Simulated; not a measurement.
A series in volume ratio on LaN

All results are calculated. Plane-wave density functional theory, PAW datasets, Gaussian smearing 0.05 eV: equation of state, the given cell scaled in volume with shape and atoms relaxed at each volume.

The cell before it is scaled or strained (space group F-43m, No. 216):
```
LaN
1.0
      0.0000     2.8024     2.8024
      2.8024     0.0000     2.8024
      2.8024     2.8024     0.0000
La N
1 1
Direct
  0.00000 0.00000 0.00000
  0.25000 0.25000 0.25000
```

Settings of every row: paw set soft_2; functional r2SCAN; spin treatment none; moment partition spheres; spin axis none; wave cutoff 500 eV; k mesh 8x8x8; symmetry use detected.

Atom hubbard u: 0 on all atoms.

Limits: the cell comes from a prototype or a list of computed structures and needn't be the stable phase.

| row | volume ratio | V (Å³/atom) | pressure (GPa) | energy above given cell (meV per atom) |
| --- | --- | --- | --- | --- |
| 1 | 0.96 | 21.127 | 3.946 | 10.51 |
| 2 | 0.98 | 21.568 | 1.882 | 2.55 |
| 3 | 1 | 22.008 | -0.001 | 0 |
| 4 | 1.02 | 22.448 | -1.719 | 2.41 |
| 5 | 1.04 | 22.888 | ? | ? |
| 6 | 1.07 | 23.548 | -5.384 | 27.28 |

Question: what pressure and energy above given cell should row 5 give?

Worked fit of pressure. Take u = (V_r/V)^(2/3) − 1 with V_r = 22.008 Å³ an atom, which is twice the finite (Eulerian) strain; such expansions in the strain, on which the Birch-Murnaghan equation of state is built, carry the rest volume and the bulk modulus. The shown rows have u = 0.02761, 0.01355, 0, -0.01311, -0.04409. Least squares give pressure = −0.0003 + 134.918 × u + 290.56 × u² GPa; a straight line predicts inner rows, each left out in turn, worse (root mean square 0.18 against 0.00096 GPa). The rows lie off it by 0.000, 0.001, -0.001, 0.000, 0.000. The pressure vanishes at u = 0.0000, or V = 22.01 Å³ an atom, and there the bulk modulus with shape and atoms relaxed is B = −V dP/dV = (2/3)(1 + u) dP/du = 89.9 GPa. The withheld row has u = -0.0258, so the fit gives −0.0003 + 134.918 × (-0.0258) + 290.56 × (-0.0258)² = -3.288 GPa.

The calculation gave -3.287 GPa. The fit lies 0.001 GPa (0.011 % of the column's range) below it, one unit of the last digit.

Worked fit of energy above given cell. Take u = (V_r/V)^(2/3) − 1 with V_r = 22.008 Å³ an atom, which is twice the finite (Eulerian) strain; such expansions in the strain, on which the Birch-Murnaghan equation of state is built, carry the rest volume and the bulk modulus. The shown rows have u = 0.02761, 0.01355, 0, -0.01311, -0.04409. Least squares give energy above given cell = −0.004 − 3.56 × u + 13950.9 × u² meV per atom; a straight line predicts inner rows, each left out in turn, worse (root mean square 8.7 against 0.048 meV per atom). The rows lie off it by -0.02, 0.04, 0.00, -0.03, 0.01. Its lowest point lies at u = 0.0001, or V = 22 Å³ an atom, and the curvature there gives the bulk modulus with shape and atoms relaxed, B = (4/9)(1 + u)² E″(u)/V = 90.3 GPa. The withheld row has u = -0.0258, so the fit gives −0.004 − 3.56 × (-0.0258) + 13950.9 × (-0.0258)² = 9.37 meV per atom.

The calculation gave 9.31 meV per atom. The fit lies 0.06 meV per atom (0.22 % of the column's range) above it; its largest miss of a shown row is 0.04 meV per atom.

Timing: 6 of the runs behind this (r2SCAN single point; inputs of 2 atoms) took 2.5 to 16 s of wall time each (median 2.7 s), on 2 threads of Arm Neoverse V1. Launch command: `dft run input.yaml --threads 2 --pin off --max-ram 2662MiB --backend cpu --events-out ev --progress --plain --runs-dir out`. The hosts were shared, so the times are rough. The program was a development build.
